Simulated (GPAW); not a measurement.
Crystal: CeN.

```
CELL_PARAMETERS angstrom
0.00000 2.50550 2.50550
2.50550 0.00000 2.50550
2.50550 2.50550 0.00000
ATOMIC_POSITIONS crystal
Ce 0.50000 0.50000 0.50000
N 0.00000 0.00000 0.00000
```

The cell was built by a generator and isn't the measured one.

```yaml
Program: GPAW 26.7.0
Task: relaxation of cell and atoms
Functional: PBE
Potentials_or_basis: GPAW PAW data sets (gpaw-data 1.2.1)
Cutoff: 800 eV
Basis: pw
k_mesh: 7 × 7 × 7
Occupations: fermi-dirac, width 0.05 eV
Spin: collinear spin, ferromagnetic start
Starting_moments: "[1.0, 0.0] μB"
```

At the start: pressure 3.8 GPa; volume 15.73 Å³/atom.

How do energy, volume and symmetry change on relaxing?

Over 3 steps the energy falls by 4.9 meV/atom and the volume is 16.09 Å³/atom (+2.3 %); space group Fm-3m (No. 225, to 0.05 Å); moment 0.00 μB per cell.

The path:
```
step  energy change (eV)  largest force (eV/Å)  pressure (GPa)  volume (Å³)
   1              0.0000                0.0000            3.78        31.46
   2             -0.0052                0.0000            2.46        31.71
   3             -0.0097                0.0000            0.08        32.19
```

Final structure:
```yaml
crystal:
  lattice:
    - [0.00000, 2.52481, 2.52481]
    - [2.52481, 0.00000, 2.52481]
    - [2.52481, 2.52481, 0.00000]
  atoms:
    - { symbol: Ce, position: [0.50000, 0.50000, 0.50000] }
    - { symbol: N, position: [0.00000, 0.00000, 0.00000] }
```

Caveat: one-centre terms of the f shell are cut off; the magnetic or orbital state may not be the lowest; each step starts from the last one's moments, so a moment once lost doesn't come back; the real-space grid changes only in steps as the cell moves; without U or exact exchange the f levels are misplaced, which can close gaps and shift moments and volumes.

Time and hardware: the PBE cell relaxation behind this (2 atoms in its input) took 2.1 min of wall time on one thread of Arm Neoverse V1. The host was shared with other jobs.
